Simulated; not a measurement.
Level of theory: DFT PBE, scalar-relativistic, plane waves, PAW. The screen uses 420 eV, coarse Γ-centred meshes (up to 0.6 Å⁻¹ on the start cell), Gaussian smearing of 0.15 eV, tolerances of 0.08 eV/Å and 0.8 GPa and 16 steps at most, with the symmetry of each start kept. No spin polarisation. Energies are free energies per atom, good to about 0.1 eV/atom between metallic cells, end volumes are rough, and groups of ends are read at 0.1 Å.

Two unrelaxed guesses for K3TaO3:

A.

```
CELL_PARAMETERS angstrom
3.74957 2.16482 3.65582
-3.74957 2.16482 3.65582
0.00000 -4.32963 3.65582
ATOMIC_POSITIONS crystal
K 0.75583 0.23389 0.75583
K 0.75583 0.75583 0.23389
K 0.23389 0.75583 0.75583
Ta 0.18283 0.18283 0.18283
O 0.58463 0.97113 0.58463
O 0.58463 0.58463 0.97113
O 0.97113 0.58463 0.58463
```

B.

```
CELL_PARAMETERS angstrom
3.95732 0.00000 0.00000
0.00000 3.95732 0.00000
0.00000 0.00000 9.03767
ATOMIC_POSITIONS crystal
K 0.00000 0.00000 0.00000
K 0.50000 0.50000 0.72246
K 0.50000 0.50000 0.27754
Ta 0.00000 0.00000 0.50000
O 0.00000 0.00000 0.66575
O 0.00000 0.00000 0.33425
O 0.50000 0.50000 0.00000
```

Question: Does the order of the two change on relaxation?

Answer: As given, B is lower by 0.55 eV/atom. Relaxed, A is lower by 0.54 eV/atom, so the order turns round. A goes from R3m at 25.4 Å³/atom to R3m at 26.6 Å³/atom and gains 2.70 eV/atom. B goes from P4/mmm at 20.2 Å³/atom to P4/mmm at 20.5 Å³/atom and gains 1.61 eV/atom. The closest pair in A goes from K–O at 2.25 Å to Ta–O at 1.85 Å. The closest pair in B goes from Ta–O at 1.50 Å to Ta–O at 1.87 Å. At the end: counting O atoms around K and Ta (those within 1.25 times the shortest such distance or 1.15 times the sum of covalent radii, 1.27 where that leaves under three; a slash parts the counts of unlike sites), A has K 3, Ta 3 and B has K 4/5, Ta 2.

Spin–orbit coupling, which can matter for Ta, is left out.

Run times: of two of the runs behind this (PBE cell relaxation; inputs of 7 atoms), the shorter took 32 s of wall time and the longer 33 s, on one thread of AMD EPYC 7R43 (Zen 3). Launch command: `dft run input.yaml --threads 1 --pin off --max-ram 2560MiB --backend cpu --events-out ev --progress --plain --runs-dir out`. The hosts were shared, and the program was a development build.
